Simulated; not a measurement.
What does the program print for the nuclei with this input?

The cell is a structure deposited in the COD, ions relaxed with PBE at fixed cell.

```yaml
crystal:
  lattice:
    - [4.5356, 0.0, 0.0]
    - [0.0, 4.6317, 0.0]
    - [0.0, 0.0, 7.0379]
  atoms:
    - { symbol: Be, position: [0.0426908797, 0.6922762003, 0.6260397394] }
    - { symbol: Be, position: [0.4573091203, 0.3077237997, 0.1260397394] }
    - { symbol: Be, position: [0.5426908797, 0.8077237997, 0.3739602606] }
    - { symbol: Be, position: [0.9573091203, 0.1922762003, 0.8739602606] }
    - { symbol: H, position: [0.2762491433, 0.0894421798, 0.578731303] }
    - { symbol: H, position: [0.2237508567, 0.9105578202, 0.078731303] }
    - { symbol: H, position: [0.7762491433, 0.4105578202, 0.421268697] }
    - { symbol: H, position: [0.7237508567, 0.5894421798, 0.921268697] }
    - { symbol: H, position: [0.3526449785, 0.4107565461, 0.7847727938] }
    - { symbol: H, position: [0.1473550215, 0.5892434539, 0.2847727938] }
    - { symbol: H, position: [0.8526449785, 0.0892434539, 0.2152272062] }
    - { symbol: H, position: [0.6473550215, 0.9107565461, 0.7152272062] }
    - { symbol: O, position: [0.1713158476, 0.1145781755, 0.0565992546] }
    - { symbol: O, position: [0.3286841524, 0.8854218245, 0.5565992546] }
    - { symbol: O, position: [0.6713158476, 0.3854218245, 0.9434007454] }
    - { symbol: O, position: [0.8286841524, 0.6145781755, 0.4434007454] }
    - { symbol: O, position: [0.1557014283, 0.3938287735, 0.7257349609] }
    - { symbol: O, position: [0.3442985717, 0.6061712265, 0.2257349609] }
    - { symbol: O, position: [0.6557014283, 0.1061712265, 0.2742650391] }
    - { symbol: O, position: [0.8442985717, 0.8938287735, 0.7742650391] }
kpoints:
  mp_grid: { grid: [5, 5, 3] }
scf:
  occupations: { method: fermi_dirac, width: 0.02 }
hamiltonian:
  xc: pbesol
  pseudopotentials: { kind: paw }
output:
  forces: true
  stress: true
  populations: true
  efg:
    quadrupole_moments_barn: { Be: 0.05288, H: 0.00285783, O: -0.02558 }
    contact_densities: true
  write_density: true
  write_potential: true
  elf: true
  volumetric_format: npy
```

```sh
dft run input.yaml --threads 1 --pin off --max-ram 2560MiB --backend cpu --events-out ev --progress --plain --runs-dir out
```

Of the output, the block on the nuclei alone is shown; the set-up, the SCF iterations, energies, forces and stress are cut. One atom of each set with nearly equal values is shown.

```
--- PAW observables at the nuclei: V_zz in 10²¹ V/m², potentials from the cell's mean, atoms counted from 1 ---
  atom   1  Be V_zz =    +0.061582   η = 0.8350   by run symmetry: allowed   C_q = +0.0787 MHz
            electrostatic potential = -239.049585 V   contact ρ = 235.693730 e/Å³
  atom   5  H  V_zz =    +3.442163   η = 0.0492   by run symmetry: allowed   C_q = +0.2379 MHz
            electrostatic potential = -35.192038 V   contact ρ = 2.799668 e/Å³
  atom   9  H  V_zz =    +3.380746   η = 0.0437   by run symmetry: allowed   C_q = +0.2336 MHz
            electrostatic potential = -35.208341 V   contact ρ = 2.799653 e/Å³
  atom  13  O  V_zz =    +9.514870   η = 0.5358   by run symmetry: allowed   C_q = -5.8852 MHz
            electrostatic potential = -617.090182 V   contact ρ = 2140.272947 e/Å³
  atom  17  O  V_zz =    +9.406312   η = 0.5057   by run symmetry: allowed   C_q = -5.8180 MHz
            electrostatic potential = -617.104173 V   contact ρ = 2140.360509 e/Å³
```

Hardware: 1 thread of Intel Xeon 6975P-C (Granite Rapids) (x86_64; 16 cores open to the job, memory cap 2.5 GiB, no GPU), a shared host with a load of 0.3 a core. Wall time 9.1 s, CPU time 9.1 s, peak memory 0.52 GiB.
